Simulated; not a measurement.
## Charge transition levels of an added N started as a split pair with a N atom in wurtzite AlN

Supercell of 97 atoms (a = 9.341 Å, b = 10.787 Å, c = 9.967 Å, α = 90.00°, β = 90.00°, γ = 90.00°), the single k point (¼, ¼, ¼) without its symmetry partners, the program with PAW and plane waves, without spin–orbit coupling. Each charge state was relaxed with PBEsol; other functionals are single points on PBEsol atoms; where several starts ran, each row takes the lowest. The valence top and gap of the host come from its small cell on a dense mesh, with the band extrema sought between the mesh points, lined up by the mean potential. Energies hold the monopole and alignment terms (assumed dielectric constant 8.5) and put the Fermi level at the host's valence top.

PBEsol (host gap 4.09 eV):

```csv
charge,energy less that of q = +1 (eV),moment (μB),nearest atoms to the placed atom or the middle of the vacant sites (Å)
+1,0.000,2.0,"N 1.28, Al 1.89, Al 1.91, Al 2.58"
0,1.512,1.0,"N 1.38, Al 1.82, Al 1.96, Al 1.99"
−1,3.396,0 (no spin),"N 1.52, Al 1.77, Al 1.88, Al 1.91"
−2*,8.814,1.0,"N 1.52, Al 1.78, Al 1.88, Al 1.91"
−3*,14.409,0 (no spin),"N 1.53, Al 1.77, Al 1.87, Al 1.89"
```

Question: Where do the PBEsol transition levels lie? A level (q/q′) is [E(q′) − E(q)]/(q − q′).

Answer: Among the charges computed, from the valence top: (+1/0) at 1.51 eV; (0/−1) at 1.88 eV; (−1/−2) at 5.42 eV (with a starred state), above the gap; (−2/−3) at 5.59 eV (with a starred state), above the gap.

HSE06 (host gap 5.54 eV):

```tsv
charge	energy less that of q = +1 (eV)	moment (μB)	nearest atoms to the placed atom or the middle of the vacant sites (Å)
+1	0.000	2.0	N 1.28, Al 1.89, Al 1.91, Al 2.58
0	2.408	1.0	N 1.38, Al 1.82, Al 1.96, Al 1.99
−1	5.127	0 (no spin)	N 1.52, Al 1.77, Al 1.88, Al 1.91
−3	18.284	0 (no spin)	N 1.53, Al 1.77, Al 1.87, Al 1.89
```

Question: Where do the HSE06 transition levels lie? A level (q/q′) is [E(q′) − E(q)]/(q − q′).

Answer: Among the charges computed, from the valence top: (+1/0) at 2.41 eV; (0/−1) at 2.72 eV; (−1/−3) at 6.58 eV, above the gap, across charges that are missing here (it is a level only if those are never the lowest).

* the charge sits partly or wholly in a band of the host, so this cell can't place a level with this state, and a match or miss with it says little.

A level within a few tenths of an eV of an edge may be shallow, or near the edge only because that functional's gap is too small. A cell of this size at one k point can't place a shallow carrier.

Semilocal functionals tend to spread a hole or an electron that a hybrid traps, and a hybrid on PBEsol atoms lacks the distortion that traps it.

Each state relaxed from few starts and may have missed a lower structure; the structure can change with the charge, also beyond the atoms listed.

The alignment term reaches 0.38 eV here, and the levels are uncertain by a good part of that.

By PBEsol the host's top filled band at this k point lies 0.20 eV below the valence top and its lowest empty band 0.77 eV above the conduction edge. A charge in those bands shifts the levels by as much, and the point-charge term doesn't apply to it.

A level outside the gap means that one of its two charge states isn't stable for a Fermi level in the gap, in this cell.

The added N stays bound to a lattice N, and the pair behaves like a molecular anion on a nitrogen site. Counting the site as N³⁻, the +1, neutral and −1 states hold N₂²⁻, N₂³⁻ and N₂⁴⁻, isoelectronic with dioxygen, superoxide and peroxide. Successive electrons fill the antibonding π* pair, which explains why the N–N distance grows from 1.28 to 1.38 to 1.52 Å and why the moment is 2.0 μB in the +1 state and 1.0 μB in the neutral one. A filled π* shell would make the −1 state a singlet, though its spin was imposed rather than found.

Both functionals put the two levels deep, near or somewhat below midgap, so the defect is amphoteric and could compensate donors as well as acceptors. The neutral state is lowest only over a narrow Fermi-level range, too narrow to establish firmly that it is stable. Charges above +1, which would empty the π* shell further, weren't computed, so the stable state near the valence top remains open.

Wall time of the runs, where recorded: PBEsol relaxation (5 runs, 97 atoms), 5.4 s to 2.9 min each on one NVIDIA GB200 or H100 GPU, with 2 to 8 threads; PBEsol single point (2 runs), 0.7 to 31 s each on 7 threads; HSE06 single point (7 runs), 11 s to 5.6 min each on 2 to 8 threads, plus one NVIDIA GB200 or GB300 or H100 GPU for 5 of the runs. They ran on 2 to 8 threads of AMD EPYC 7R13 or Arm Neoverse V2 (where recorded), plus one NVIDIA GB200 or GB300 or H100 GPU for 10 of the runs. Each time covers all that its run computed. Some machines were shared, so the times are rough. The program was a development build.
